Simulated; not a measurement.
Two states of RuN

```
Ru N
1.0
     4.26546    2.13273    2.13273
     2.13273    4.26546    2.13273
     2.13273    2.13273    4.26546
Ru N
2 2
Cartesian
  0.0000 0.0000 0.0000
  4.2655 4.2655 4.2655
  2.1327 2.1327 2.1327
  6.3982 6.3982 6.3982
```

The numbers come from plane-wave PAW DFT: PBE, 420 eV, 7×7×7 Γ-centred k points, fermi-dirac occupations (width 0.1 eV). Nothing was relaxed.

State A: no moments (collinear spin). State B: Ru1 down, Ru2 down (collinear spin).

Task: Compare the two self-consistent states.

Result: State B is lower by 6.9 meV an atom at zero smearing; in free energy at this smearing B lies -2.2 meV an atom from A. So small a gap isn't resolved on this mesh where a state is a metal.

| state | free energy (meV/atom) | largest moment in a small sphere (μB) | net moment (μB/cell) | gap on mesh (eV) | pressure (GPa) | largest force (eV/Å) |
| --- | --- | --- | --- | --- | --- | --- |
| A | 2.2 | 0.00 | 0.00 | metal | 9.4 | 0.00 |
| B | 0.0 | 0.40 | 1.15 | metal | 9.9 | 0.00 |

Origin: a known structure type with other elements, at an estimated volume, so it need not be a known compound. Caveats: the k mesh is coarse if the cell is a metal.

Of two timed runs behind this (inputs of 4 atoms), the shorter needed 36 s of wall time and the longer 47 s, on one thread (processor not recorded). The program was a development build.
